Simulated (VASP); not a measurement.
# Settings for ZnS: equation of state

ZnS, P6_3mc (no. 186), 4 atoms in the cell. LAK; PAW potentials Zn, S (PBE set). VASP 6.6.1.

Wanted: equilibrium volume within 0.5 %; bulk modulus within 2.5 %.

What the run is for: choice of potentials; Volumes (times the given one): 0.91, 0.94, 0.97, 1, 1.03, 1.06, 1.09.

## Potentials and cutoff

| Potentials and cutoff | Equilibrium volume (Å³/atom) | Bulk modulus (GPa) |
|---|---|---|
| Zn_sv_GW S_GW, ENCUT 640 | 20.51 | 79.2 |
| Zn S_h, ENCUT 650 | 20.45 | 78.91 |
| Zn S, ENCUT 450 | 20.41 | 77.87 |
| Zn_GW S_GW, ENCUT 640 | 20.42 | 78.13 |

Chosen: Zn S, ENCUT 450; it ran faster than the first row here, though the host's load varied.

## All choices together

| Input | Equilibrium volume (Å³/atom) | Bulk modulus (GPa) | Time (s) |
|---|---|---|---|
| chosen settings | 20.41 | 77.87 | 788 |
| reference settings throughout | 20.51 | 79.2 | 1573 |

The tolerance is met.

## The input

INCAR:
```
SYSTEM = ZnS
METAGGA = LAK
ISMEAR = 0
SIGMA = 0.03
LWAVE = .FALSE.
LCHARG = .FALSE.
ISIF = 2
NSW = 0
ENCUT = 450
PREC = Accurate
LASPH = .TRUE.
LREAL = .FALSE.
ALGO = Normal
EDIFF = 1E-7
NELM = 120
GGA_COMPAT = .FALSE.
EFERMI = MIDGAP
LMIXTAU = .TRUE.
KPAR = 2
```

KPOINTS:
```
k-points
0
Gamma
  7 7 4
```

POSCAR.step1:
```
ZnS
1.0
    3.6930575849      0.0000000000      0.0000000000
   -1.8465287924      3.1982816861      0.0000000000
    0.0000000000      0.0000000000      6.0410708434
Zn S
2 2
Direct
    0.6666666667      0.3333333333      0.5000000000
    0.3333333333      0.6666666667      0.0000000000
    0.6666666667      0.3333333333      0.8850000000
    0.3333333333      0.6666666667      0.3850000000
```

POSCAR.step2:
```
ZnS
1.0
    3.7332026603      0.0000000000      0.0000000000
   -1.8666013302      3.2330483413      0.0000000000
    0.0000000000      0.0000000000      6.1067398017
Zn S
2 2
Direct
    0.6666666667      0.3333333333      0.5000000000
    0.3333333333      0.6666666667      0.0000000000
    0.6666666667      0.3333333333      0.8850000000
    0.3333333333      0.6666666667      0.3850000000
```

POSCAR.step3:
```
ZnS
1.0
    3.7725024184      0.0000000000      0.0000000000
   -1.8862512092      3.2670829302      0.0000000000
    0.0000000000      0.0000000000      6.1710259975
Zn S
2 2
Direct
    0.6666666667      0.3333333333      0.5000000000
    0.3333333333      0.6666666667      0.0000000000
    0.6666666667      0.3333333333      0.8850000000
    0.3333333333      0.6666666667      0.3850000000
```

POSCAR.step4:
```
ZnS
1.0
    3.8110000000      0.0000000000      0.0000000000
   -1.9055000000      3.3004228138      0.0000000000
    0.0000000000      0.0000000000      6.2340000000
Zn S
2 2
Direct
    0.6666666667      0.3333333333      0.5000000000
    0.3333333333      0.6666666667      0.0000000000
    0.6666666667      0.3333333333      0.8850000000
    0.3333333333      0.6666666667      0.3850000000
```

POSCAR.step5:
```
ZnS
1.0
    3.8487351274      0.0000000000      0.0000000000
   -1.9243675637      3.3331023927      0.0000000000
    0.0000000000      0.0000000000      6.2957267867
Zn S
2 2
Direct
    0.6666666667      0.3333333333      0.5000000000
    0.3333333333      0.6666666667      0.0000000000
    0.6666666667      0.3333333333      0.8850000000
    0.3333333333      0.6666666667      0.3850000000
```

POSCAR.step6:
```
ZnS
1.0
    3.8857444663      0.0000000000      0.0000000000
   -1.9428722331      3.3651534204      0.0000000000
    0.0000000000      0.0000000000      6.3562663350
Zn S
2 2
Direct
    0.6666666667      0.3333333333      0.5000000000
    0.3333333333      0.6666666667      0.0000000000
    0.6666666667      0.3333333333      0.8850000000
    0.3333333333      0.6666666667      0.3850000000
```

POSCAR.step7:
```
ZnS
1.0
    3.9220619401      0.0000000000      0.0000000000
   -1.9610309701      3.3966052753      0.0000000000
    0.0000000000      0.0000000000      6.4156741366
Zn S
2 2
Direct
    0.6666666667      0.3333333333      0.5000000000
    0.3333333333      0.6666666667      0.0000000000
    0.6666666667      0.3333333333      0.8850000000
    0.3333333333      0.6666666667      0.3850000000
```

Commands (each step's output is kept before the next begins):
```
cat potpaw_PBE.64/Zn/POTCAR potpaw_PBE.64/S/POTCAR > POTCAR
cp POSCAR.step1 POSCAR
mpirun -np 2 vasp_std > vasp.out
cp POSCAR.step2 POSCAR
mpirun -np 2 vasp_std > vasp.out
cp POSCAR.step3 POSCAR
mpirun -np 2 vasp_std > vasp.out
cp POSCAR.step4 POSCAR
mpirun -np 2 vasp_std > vasp.out
cp POSCAR.step5 POSCAR
mpirun -np 2 vasp_std > vasp.out
cp POSCAR.step6 POSCAR
mpirun -np 2 vasp_std > vasp.out
cp POSCAR.step7 POSCAR
mpirun -np 2 vasp_std > vasp.out
```

Limits: Total energies under different potentials can't be compared; the cell and the gap can; every volume keeps the cell's shape and the atoms' fractional positions, so the modulus is that of a clamped cell, stiffer than the relaxed one, above all in layered crystals.

The chosen input took VASP 6.6.1 788 s on 2 cores (Intel Xeon Platinum 8375C @ 2.90GHz (Ice Lake)), a shared host.
